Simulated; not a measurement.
Input

```yaml
crystal:
  lattice:
    - [0.0, 2.636435193, 2.636435193]
    - [2.636435193, 0.0, 2.636435193]
    - [2.636435193, 2.636435193, 0.0]
  atoms:
    - { symbol: Os, position: [0.125, 0.125, 0.125] }
    - { symbol: Os, position: [0.875, 0.875, 0.875] }
hamiltonian:
  xc: pbesol
  pseudopotentials:
    kind: paw
    paw:
      Os: "pseudopotentials/Os.paw"
basis:
  ecutwfc: 420
  fft_grid_basis: typed
kpoints:
  mp_grid: { grid: [11, 11, 11], shift: [0, 0, 0] }
magnetization:
  spin_polarized: false
scf:
  occupations: { method: fermi_dirac, width: 0.1 }
  lower_state_search: "off"
output:
  stress: true
  write_density: true
  write_potential: true
  elf: true
  volumetric_format: npy
```

Terminal output

```
Warning: the record states the generating functional pbe (its physics header spells it `PBE`), which answers neither for hamiltonian.xc's functional nor for the pbesol family's — results may be inconsistent (PPs are generated against a specific XC)
Engine: dft, x86_64-unknown-linux-gnu
Pseudopotentials: kind: paw
Pseudopotential: Os, paw, valence charge 16, recommended cutoff 420 eV (normal) 
Functional definition: PBEsol
  exchange = pbesol_x
  correlation = pbesol_c
Crystal: 2 atoms, lattice volume = 36.651 Å³
Basis set: ecut = 420 eV, 725 PW (Γ)
Bands: 20, of which v1, the nominal top of the filled ones, is band 16 counted from 1 (15 counted from 0)
Symmetry: 48 space group operations
Space group: Fd-3m (ITA 227), of the structure as read, at distance tolerance 3.3e-5 Å
k-points: 56 of 1331
Non-local potential: Os, projectors of the file, l = 0: 3, l = 1: 2, l = 2: 2, l = 3: 1
PAW form: soft (Blöchl's): semilocal exchange-correlation on the pseudo side does not see the compensation charge
PAW frozen core: Os, regenerated for the run's functional, and the local potential with it (the file was generated under x = pbe(κ = 0.804, μ = 0.2195149727645171), c = pbe(β = 0.06672455060314922))
PAW one-centre angular grid: Os, 590 points (default); XC on 64 Gauss nodes
Initial density: superposition of atomic densities (neutral atoms: chi_scale 0, normalization atom), corrected by the library's trained network
Initial wavefunctions: pseudopotential atomic-orbital guess
Functional: x = pbesol(κ = 0.804, μ = 0.12345679012345678), c = pbesol(β = 0.046)
SCF iter   1: F=—  HF=-22498.619833 eV  |F-HF|=—  |Δ(HF+E_count)|=         —  Δρ=9.11e-3  dr2=3.64e-2  ethr=1.77e-3  ⟨swp⟩=5.0  Hψ=4662  notcnv=0
SCF iter   2: F=—  HF=-22498.613702 eV  |F-HF|=—  |Δ(HF+E_count)|=   6.13e-3  Δρ=5.19e-3  dr2=1.23e-2  ethr=1.14e-4  ⟨swp⟩=1.0  Hψ=1569  notcnv=0
SCF iter   3: F=—  HF=-22498.610916 eV  |F-HF|=—  |Δ(HF+E_count)|=   2.79e-3  Δρ=9.20e-4  dr2=2.99e-4  ethr=3.84e-5  ⟨swp⟩=2.0  Hψ=1578  notcnv=0
SCF iter   4: F=—  HF=-22498.610887 eV  |F-HF|=—  |Δ(HF+E_count)|=   2.93e-5  Δρ=2.04e-4  dr2=2.26e-5  ethr=9.34e-7  ⟨swp⟩=2.1  Hψ=1685  notcnv=0
SCF iter   5: F=—  HF=-22498.610882 eV  |F-HF|=—  |Δ(HF+E_count)|=   5.43e-6  Δρ=5.88e-5  dr2=8.94e-7  ethr=7.06e-8  ⟨swp⟩=2.0  Hψ=1567  notcnv=0
SCF iter   6: F=-22498.610882 eV  HF=-22498.610882 eV  |F-HF|=2.44e-8  |Δ(HF+E_count)|=   4.87e-7  Δρ=1.04e-5  dr2=2.68e-8  ethr=3.13e-10  ⟨swp⟩=8.6  Hψ=7303  notcnv=0
SCF 1 converged in 6 iterations: F = -22498.610882 eV  dr2 = 2.68e-8
SCF converged after 6 iterations
Free energy (F): -22498.610882 eV
Harris-Foulkes:  -22498.610882 eV  (|F-HF|=2.44e-8)
Internal energy: -22498.561384 eV  (E = F + TS)
E sigma→0 (E₀):  -22498.586133 eV
Entropy (-TS):   -0.049499 eV (-24.749 meV/atom)
Fermi energy:    18.527474 eV
--- Per-component energies (eV) ---
  E_band       = -361.334444
  E_kinetic    = 1131.084582
  E_local      = -2654.531402  (includes V_loc(G=0)·N_el)
  E_nonlocal   = 9.350719
  E_hartree    = 1073.813378
  E_xc         = -529.951371
  E_vxc        = -566.818852  (∫ρ·V_xc dr)
  E_paw        = -17762.865989  (= ΣΔE_a)
  E_vpaw       = -428.044706  (= ΣTr[D̂ρ^β])
  E_aug_tail   = -0.000113  (compensation charges beyond the density's cutoff)
  E_ewald      = -3765.957053
  E_core_change = 0.495866  (= ΣΔE_core)
  E_smearing   = -0.049499  (= −TS)
  E_closure    = 0.000000  (closes the sum)
  Σ components = -22498.610882   (vs F -22498.610882, Δ=0.00e0)
--- Stress (GPa, compression-positive) ---
       37.950438       0.000000      -0.000000
        0.000000      37.950438       0.000000
        0.000000       0.000000      37.950438
  P = ⅓ Tr σ = 37.9504 GPa (379.504 kbar)
--- Band table (eV; the first three rows and the last of 56) ---
  k-point 0: bands = ["-67.8905", "-67.3588", "-27.8513", "-27.8513", "-27.8513", "-26.5212", "-26.5212", "-26.5212", "9.9868", "13.3891", "13.3891", "14.4296", "14.4296", "14.4296", "17.9143", "17.9143", "17.9143", "21.8239", "21.8239", "30.0580"]
  k-point 1: bands = ["-67.8827", "-67.3670", "-27.8640", "-27.8640", "-27.8491", "-26.5239", "-26.5072", "-26.5072", "10.1669", "13.3012", "13.3012", "14.3991", "14.5909", "14.5909", "17.6758", "17.8794", "17.8794", "21.8008", "21.8008", "29.4816"]
  k-point 2: bands = ["-67.8602", "-67.3904", "-27.8971", "-27.8971", "-27.8438", "-26.5308", "-26.4710", "-26.4710", "10.6778", "13.1917", "13.1917", "14.3227", "14.8436", "14.8436", "17.1105", "17.8668", "17.8668", "21.7159", "21.7159", "28.6208"]
  k-point 55: bands = ["-67.6521", "-67.6026", "-28.1606", "-28.1267", "-27.2862", "-27.0977", "-26.2234", "-26.1918", "12.3554", "12.5224", "14.2604", "14.3732", "15.6446", "16.3089", "16.3405", "16.5939", "21.2326", "21.5403", "21.8018", "21.9683"]
```

Cost: the PBEsol equation of state behind this (2 atoms in its input) took 1.1 s on 2 threads of Intel Xeon Platinum 8488C (Sapphire Rapids). The host was shared, so the time is rough. The program was a development build.
